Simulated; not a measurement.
**Notes on ZrGa2**

```
Ga Zr
1.0
    -0.00501    4.08776   -0.03423
     6.53864   -2.05197   -0.09620
     0.07247    0.03534   -4.15632
Ga Zr
4 2
Direct
  0.99380 0.99956 0.96260
  0.13230 0.34946 0.51730
  0.84461 0.65114 0.50826
  0.49673 0.00089 0.53413
  0.40533 0.70507 0.95539
  0.68970 0.29936 0.02175
```

Method: r2SCAN, no spin polarisation; PAW, plane waves to 500 eV, 5×3×4 (shifted by 0.5, 0, 0.5 steps) mesh, fermi-dirac occupations (width 0.1 eV), atoms fixed.

**Electronic structure.** It is a metal, with about 1.7 states/eV a cell as the mean within 0.25 eV of the Fermi level, mostly Zr d (63 %) and Ga p (28 %).
**Contacts.** Ga–Zr at 2.58 Å: least valence density 0.36 e/Å³ and ELF 0.28 there. Ga–Ga at 2.67 Å: least valence density 0.27 e/Å³ and ELF 0.43 there. These are pseudo-fields; inside the PAW spheres they differ from the all-electron ones.
**Stress.** The pressure is -0.3 GPa (compression positive), so with the atoms held at these fractions the cell is close to zero pressure; the forces are large, so a full relaxation may end otherwise. The principal stresses -3.6, -1.3, 3.8 GPa differ, so its shape would change too.
**Forces.** The largest is on Zr5: 3.36 eV/Å, components (-0.93, -1.55, -2.84). It makes 136° with the line to a nearest neighbour, Ga4 at 2.58 Å, pointing away from it.
**Charges.** Bader charges in e: Zr +1.22, Ga -0.74 to -0.47. In the mean Zr gives up most and Ga takes most.
**Formation energy.** -0.44 eV an atom against the elements' usual phases (free molecules for gases, crystals otherwise, with no correction for O₂ or N₂), so it is bound against them; other compounds may still compete. Relaxing would lower it.

Origin: a strained cell with displaced atoms, so it need not be a known compound. Caveats: the k mesh is coarse if the cell is a metal; atoms or cell far from equilibrium.

Run time: the run behind this (6 atoms in its input) took 96 s of wall time on 2 threads (processor not recorded). The program was a development build.
